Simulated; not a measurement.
All numbers below come from an electronic-structure code, DFT PBE, scalar-relativistic, plane waves, PAW. Several structures of Si₂Ge₂P were relaxed, and the powder pattern of one of them was computed from 10° to 70° in 2θ (λ = 1.5406 Å; lines under 1 % are left out).

Cu Kα1 powder pattern (kinematic, no thermal factors).
```json
{"2θ (°)": "18.24", "relative intensity": "4"}
{"2θ (°)": "21.28", "relative intensity": "9"}
{"2θ (°)": "23.26", "relative intensity": "43"}
{"2θ (°)": "29.06", "relative intensity": "5"}
{"2θ (°)": "29.87", "relative intensity": "63"}
{"2θ (°)": "30.36", "relative intensity": "7"}
{"2θ (°)": "31.73", "relative intensity": "100"}
{"2θ (°)": "35.58", "relative intensity": "21"}
{"2θ (°)": "36.97", "relative intensity": "24"}
{"2θ (°)": "37.13", "relative intensity": "32"}
{"2θ (°)": "39.23", "relative intensity": "4"}
{"2θ (°)": "42.46", "relative intensity": "31"}
{"2θ (°)": "43.20", "relative intensity": "17"}
{"2θ (°)": "43.35", "relative intensity": "25"}
{"2θ (°)": "43.41", "relative intensity": "6"}
{"2θ (°)": "45.05", "relative intensity": "60"}
{"2θ (°)": "46.83", "relative intensity": "10"}
{"2θ (°)": "47.55", "relative intensity": "8"}
{"2θ (°)": "49.76", "relative intensity": "4"}
{"2θ (°)": "50.50", "relative intensity": "10"}
{"2θ (°)": "51.70", "relative intensity": "2"}
{"2θ (°)": "52.16", "relative intensity": "6"}
{"2θ (°)": "52.64", "relative intensity": "20"}
{"2θ (°)": "53.53", "relative intensity": "14"}
{"2θ (°)": "55.62", "relative intensity": "8"}
{"2θ (°)": "57.28", "relative intensity": "8"}
{"2θ (°)": "58.37", "relative intensity": "10"}
{"2θ (°)": "58.69", "relative intensity": "10"}
{"2θ (°)": "60.23", "relative intensity": "8"}
{"2θ (°)": "61.09", "relative intensity": "12"}
{"2θ (°)": "62.05", "relative intensity": "3"}
{"2θ (°)": "62.29", "relative intensity": "2"}
{"2θ (°)": "63.02", "relative intensity": "8"}
{"2θ (°)": "63.16", "relative intensity": "4"}
{"2θ (°)": "63.28", "relative intensity": "2"}
{"2θ (°)": "65.79", "relative intensity": "3"}
{"2θ (°)": "66.28", "relative intensity": "2"}
{"2θ (°)": "66.39", "relative intensity": "10"}
{"2θ (°)": "68.60", "relative intensity": "3"}
```

Question: Which structure gives it?
A.

Space group P6mm (No. 183). a = 4.571 Å, b = 4.571 Å, c = 7.137 Å, α = 90.00°, β = 90.00°, γ = 120.00°
| atom | site | symmetry | x | y | z |
| --- | --- | --- | --- | --- | --- |
| Si | 1a | 6mm | 0.0000 | 0.0000 | 0.9955 |
| Si | 1a | 6mm | 0.0000 | 0.0000 | 0.6723 |
| Ge | 2b | 3m. | 0.3333 | 0.6667 | 0.1508 |
| P | 1a | 6mm | 0.0000 | 0.0000 | 0.3812 |

B.

Space group C2/m (No. 12). a = 5.987 Å, b = 8.343 Å, c = 3.827 Å, α = 90.00°, β = 93.11°, γ = 90.00°
```json
{"atom": "Si", "site": "4i", "symmetry": "m", "x": "0.3786", "y": "0.0000", "z": "0.7296"}
{"atom": "Ge", "site": "4g", "symmetry": "2", "x": "0.5000", "y": "0.2813", "z": "0.0000"}
{"atom": "P", "site": "2c", "symmetry": "2/m", "x": "0.0000", "y": "0.0000", "z": "0.5000"}
```

C.

Space group P-3m1 (No. 164). a = 3.524 Å, b = 3.524 Å, c = 8.071 Å, α = 90.00°, β = 90.00°, γ = 120.00°
| atom | site | symmetry | x | y | z |
| --- | --- | --- | --- | --- | --- |
| Si | 2d | 3m. | 0.6667 | 0.3333 | 0.8232 |
| Ge | 2d | 3m. | 0.6667 | 0.3333 | 0.3888 |
| P | 1a | -3m. | 0.0000 | 0.0000 | 0.0000 |

D.

Space group R-3m:H (No. 166). a = 3.579 Å, b = 3.579 Å, c = 23.371 Å, α = 90.00°, β = 90.00°, γ = 120.00°
```tsv
atom	site	symmetry	x	y	z
Si	6c	3m	0.3333	0.6667	0.0602
Ge	6c	3m	0.0000	0.0000	0.2033
P	3a	-3m	0.0000	0.0000	0.0000
```

Answer: B. Its strongest line, at 2θ = 31.73°, has d = λ/(2 sin θ) = 2.818 Å and is the (0 2 1) reflection of the conventional C2/m cell with a = 5.987 Å, b = 8.343 Å, c = 3.827 Å, β = 93.1°. The others have their strongest lines at 12.4° (A); 36.9° (C); 34.7° (D).

The cells needn't be stable.
